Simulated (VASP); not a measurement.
SnF3:

```
CELL_PARAMETERS angstrom
2.96744 1.71325 5.12084
-2.96744 1.71325 5.12084
0.00000 -3.42650 5.12084
ATOMIC_POSITIONS crystal
Sn 0.50000 0.50000 0.50000
Sn 0.00000 0.00000 0.00000
F 0.63594 0.27415 0.81735
F 0.36407 0.72585 0.18265
F 0.81735 0.63594 0.27415
F 0.18265 0.36407 0.72585
F 0.27415 0.81735 0.63594
F 0.72585 0.18265 0.36407
```

The cell was built by a generator and needn't be a form met in nature.

Base run:

- Program: VASP 6.6.1
- Functional: HSE06
- Potentials or basis: VASP PAW PBE potentials, release 64 (Sn_d, F)
- Cutoff: 520 eV
- k mesh: 4 × 4 × 4
- Occupations: gaussian, width 0.02 eV
- Spin: no spin polarisation

Its results: band gap on the k mesh 4.10 eV, indirect (least direct gap 4.45 eV); pressure -2.6 GPa.

Problem. The run is repeated on the same cell with these changes: functional from HSE06 to PBE; further incar settings from ALGO = Normal; EDIFF = 1e-05 to ALGO = Normal; EDIFF = 1e-06. What comes out?

Solution. Band gap on the k mesh 2.91 eV, indirect (least direct gap 3.23 eV); pressure 0.1 GPa.

Caveats: spin-orbit coupling is left out, which moves the levels of the heavy elements; the PAW data sets were made with another functional, which shifts forces and pressure a little (some runs).

A k mesh can miss the band edges.

Not every run made on this cell is shown here.

Wall time of the runs with 8 atoms in the input: PBE single point, 21 s; HSE06 single point, 18 min. They ran on 4 MPI ranks of Intel Xeon 6975P-C (Granite Rapids). Launch command: `mpirun -np 4 vasp_std > vasp.out`. The times give a sense of scale, and aren't a controlled comparison. The hosts were shared, so the times are rough.
